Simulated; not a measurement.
# RuW2: competing structures

All numbers below come from an electronic-structure code, DFT PBE, scalar-relativistic, plane waves, PAW. Settings: cutoff 420 eV, Γ-centred meshes spaced at most about 0.3 Å⁻¹, and about 0.25 Å⁻¹ or finer for metals (2π included), Gaussian smearing. No spin polarisation.

Energies over the elements count from the elements' standard structures at the same level, with no fitted energy shifts.

All energies are static (0 K, no zero-point motion). The comparison covers the computed candidates alone. For metals, differences of a few meV/atom aren't resolved. These runs have no spin–orbit coupling, which can matter for W.

Invented guesses were relaxed alike, and ends that match in structure were merged. ΔE counts from the first row. Coordination counts all near atoms (those within 1.25 times the shortest distance at each site; a plus sign parts nearer from farther groups; a slash parts the counts of unlike sites). The ends were matched against large subsets of the Crystallography Open Database and the Materials Project, so a missing match doesn't prove that a structure is unreported.

```csv
#,reached from,type and space group,atoms,Å³/atom,coordination,ΔE (meV/atom),gap on mesh (eV),in databases
1,a cell proposed by chemical analogy,P4/nmm (No. 129),6,15.7,"Ru 4+10, W 14/8+6",0,0.00,no match
2,a cell proposed by chemical analogy,Immm (No. 71),3,15.5,"Ru 12, W 12",92,0.00,no match
3,Te2Mo type (P6_3/mmc),"2H molybdenite, P6_3/mmc (No. 194)",6,15.5,"Ru 12, W 12",92,0.00,no match
4,Te2Ir type (P-3m1),P-3m1 (No. 164),3,15.5,"Ru 12, W 12",95,0.00,no match
5,a cell proposed by chemical analogy,P-3m1 (No. 164),3,15.5,"Ru 8+6, W 8+6",121,0.00,no match
6,CaC2 type (I4/mmm),"MoSi2 (C11b), I4/mmm (No. 139)",3,15.6,"Ru 8+6, W 8+6",136,0.00,no match
```

The lowest: Space group P4/nmm (No. 129), tetragonal, a = 3.188 Å, c = 9.245 Å. Ru is surrounded by 4 W at 2.58 Å, 4 Ru at 2.92 Å, 1 W at 2.93 Å, 1 W at 3.10 Å and 4 Ru at 3.19 Å; W on its first site has 8 W at 2.72–2.81 Å, 1 Ru at 2.93 Å and 5 W at 3.19–3.21 Å; around W on its second site lie 4 Ru at 2.58 Å, 4 W at 2.81 Å, 1 Ru at 3.10 Å and 5 W at 3.19–3.21 Å. Its energy over the elements is +0.12 eV/atom. The separate elements lie lower, so it is unstable against them. An observed structure of this formula, if there is one, may be missing.

```xyz
6
Lattice="3.1877 0.0000 0.0000 0.0000 3.1877 0.0000 0.0000 0.0000 9.2450" Properties=species:S:1:pos:R:3 pbc="T T T"
Ru    0.0000    1.5938    8.3189
Ru    1.5938    0.0000    0.9261
W     0.0000    1.5938    5.3874
W     1.5938    0.0000    3.8576
W     1.5938    0.0000    7.0667
W     0.0000    1.5938    2.1784
```

The second: Space group Immm (No. 71), orthorhombic, a = 2.805 Å, b = 3.798 Å, c = 8.738 Å. Around Ru lie 8 W at 2.76 Å, 2 Ru at 2.80 Å and 2 W at 2.95 Å; W is surrounded by 4 Ru at 2.76 Å, 7 W at 2.80–2.84 Å and 1 Ru at 2.95 Å. Counting all near atoms, the first has Ru 4+10, W 14/8+6 and the second has Ru 12, W 12. Cells relaxed within their symmetry can be saddle points.

```cif
data_structure
_symmetry_space_group_name_H-M 'Immm'
_symmetry_Int_Tables_number 71
_cell_length_a 2.8049
_cell_length_b 3.7985
_cell_length_c 8.7377
_cell_angle_alpha 90.000
_cell_angle_beta 90.000
_cell_angle_gamma 90.000
_cell_volume 93.09
loop_
_atom_site_label
_atom_site_type_symbol
_atom_site_symmetry_multiplicity
_atom_site_Wyckoff_symbol
_atom_site_fract_x
_atom_site_fract_y
_atom_site_fract_z
_atom_site_occupancy
Ru1 Ru 2 a 0.00000 0.00000 0.00000 1
W1 W 4 i 0.50000 0.50000 0.83746 1
```

Some types were kept out of the candidates beforehand, so the set may lack a known form.
